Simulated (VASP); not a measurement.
A run of VASP 6.6.1:

The input INCAR:

```
PREC = Accurate ; ENCUT = 600
EDIFF = 1E-6 ; ISMEAR = -1
SIGMA = 0.05 ; LREAL = False
LASPH = True ; NELM = 80
ALGO = Fast ; ISIF = 3
LWAVE = False ; LCHARG = False
GGA = PE ; IBRION = 2
NSW = 40 ; EDIFFG = -0.01
PSTRESS = 50
```

File KPOINTS:

```
Automatic mesh
0
Gamma
  9 9 9
```

POSCAR

```
PtRh
1.0
    0.0000000000      2.4348554400      2.4348554400
    2.4348554400      0.0000000000      2.4348554400
    2.4348554400      2.4348554400      0.0000000000
Rh Pt
1 1
Direct
    0.5000000000      0.5000000000      0.5000000000
    0.0000000000      0.0000000000      0.0000000000
```

Potentials or basis: VASP PAW PBE potentials, release 64 (Rh_pv, Pt).

Launch:

```console
$ cat potpaw_PBE.64/Rh_pv/POTCAR potpaw_PBE.64/Pt/POTCAR > POTCAR
$ mpirun -np 1 vasp_std > vasp.out
```

Hardware: 1 thread of AMD EPYC 7R43 64-Core Processor (Zen 3), on a shared host.

Problem. How long does it take, and how much memory?

Solution. It took 98 s on 1 thread of AMD EPYC 7R43 64-Core Processor (Zen 3), on a shared host, peak memory 0.14 GiB. Counts: scf iterations 59, k points 35, ion steps 5.
